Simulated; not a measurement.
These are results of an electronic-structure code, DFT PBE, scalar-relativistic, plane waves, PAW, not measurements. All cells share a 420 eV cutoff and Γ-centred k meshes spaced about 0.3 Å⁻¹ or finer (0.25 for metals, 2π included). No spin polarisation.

These are static total energies at zero pressure.

Compare these two cells of TiGe₄W, each relaxed at this level.

A.

Space group F222 (No. 22). a = 4.939 Å, b = 8.731 Å, c = 8.802 Å, α = 90.00°, β = 90.00°, γ = 90.00°
```tsv
atom	site	symmetry	x	y	z
Ti	4a	222	0.0000	0.0000	0.0000
Ge	8f	.2.	0.0000	0.6571	0.0000
Ge	8i	.2.	0.2500	0.5869	0.7500
W	4d	222	0.7500	0.7500	0.7500
```

B.

Space group P4/mmm (No. 123). a = 3.342 Å, b = 3.342 Å, c = 8.481 Å, α = 90.00°, β = 90.00°, γ = 90.00°
```json
{"atom": "Ti", "site": "1a", "symmetry": "4/mmm", "x": "0.0000", "y": "0.0000", "z": "0.0000"}
{"atom": "Ge", "site": "2g", "symmetry": "4mm", "x": "0.0000", "y": "0.0000", "z": "0.3385"}
{"atom": "Ge", "site": "2h", "symmetry": "4mm", "x": "0.5000", "y": "0.5000", "z": "0.1654"}
{"atom": "W", "site": "1d", "symmetry": "4/mmm", "x": "0.5000", "y": "0.5000", "z": "0.5000"}
```

Question: Which form is favoured at zero pressure, and by what margin per atom?

Answer: A is lower, by 7 meV/atom. A has space group F222 (No. 22), 15.8 Å³/atom and no gap on its mesh; B has space group P4/mmm (No. 123), 15.8 Å³/atom and no gap. Counting Ge atoms around Ti and W (those within 1.25 times the shortest such distance or 1.15 times the sum of covalent radii, 1.27 where that leaves under three), A and B both have Ti 10, W 10. A holds Ge–Ge nets (shortest 2.60 Å); in B the shortest Ge–Ge distance is 2.74 Å, near bonding range too. Both come from trial cells of a structure search.

For metals, differences of a few meV/atom aren't resolved. Spin–orbit coupling, which can matter for W, is left out. Trial moments fell under 0.15 μB along the way in F222 and P4/mmm; another start might hold them. With atoms moved at random, A came back. B had no clear such test and can be a saddle point.

Wall time of the runs, where recorded: PBE single point (2 runs, 6 atoms), 9.8 to 17 s each on one thread; PBE cell relaxation (2 runs, 6 atoms), 40 s to 2.1 min each on one thread; PBE phonon run, 21 min on 3 threads. They ran on Intel Xeon 6975P-C (Granite Rapids). Launch command of the longest: `dft run input.yaml --threads 3 --pin off --max-ram 7680MiB --backend cpu --events-out ev --progress --plain --runs-dir out`. This isn't a like-for-like benchmark. The hosts were shared, so the times are rough. The program was a development build.
